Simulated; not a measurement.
Crystal: MnBr2.

```
Mn Br
1.0
     6.68696    3.34348    3.34348
     3.34348    6.68696    3.34348
     3.34348    3.34348    6.68696
Mn Br
2 4
Direct
  0.00000 0.00000 0.00000
  0.50000 0.50000 0.50000
  0.12500 0.12500 0.12500
  0.62500 0.62500 0.62500
  0.37500 0.37500 0.37500
  0.87500 0.87500 0.87500
```

The cell comes from a database or a generator and needn't be the stable form of this composition.

The cell isn't the ideal one: another cell of the same crystal, with 6 atoms.

Base run:

```yaml
Program: an electronic-structure code
Functional: r2SCAN
Potentials_or_basis: built-in PAW
Cutoff: "500 eV (not typed: the program's choice for these potentials)"
k_mesh: 5 × 5 × 5
Occupations: gaussian, width 0.05 eV
Spin: collinear spin, antiferromagnetic start
Starting_moments: "[4.0, -4.0, 0.0, 0.0, 0.0, 0.0] μB"
Hubbard_terms: Mn d U = 5 eV
```

Its results: band gap on the k mesh 2.67 eV; pressure 3.7 GPa; net moment 0.00 μB per cell; site moments Mn +4.75, -4.75; Br -0.01, +0.01 μB.

**Question.** The run is repeated on the same cell with these changes: functional from r2SCAN to PBEsol; cutoff from 500 eV (not typed: the program's choice for these potentials) to 420 eV (not typed: the program's choice for these potentials); hubbard terms from Mn d U = 5 eV to Mn d U = 4 eV. What comes out?

**Answer.** Band gap on the k mesh 1.93 eV; pressure 1.0 GPa; net moment 0.00 μB per cell; site moments Mn +4.66, -4.66; Br -0.02, +0.02 μB.

Several settings changed at once, so the effect can't be laid on one alone.

Caveats: the magnetic or orbital state may not be the lowest; odd divisions of the mesh miss points on the zone boundary, where band edges often lie, so the gap on the mesh can be too wide; the PAW data sets come from PBE, with cores solved anew for the run's functional, which leaves a small shift of forces and pressure.

A k mesh can miss the band edges.

Wall times with 6 atoms in the input: PBEsol+U single point, 9.7 s; r2SCAN+U single point, 21 s. They ran on 2 threads of Arm Neoverse V1. Launch command: `dft run input.yaml --threads 2 --pin off --max-ram 5632MiB --backend cpu --events-out ev --progress --plain --runs-dir out`. Each time covers all that its run computed. The hosts were shared, and the program was a development build.
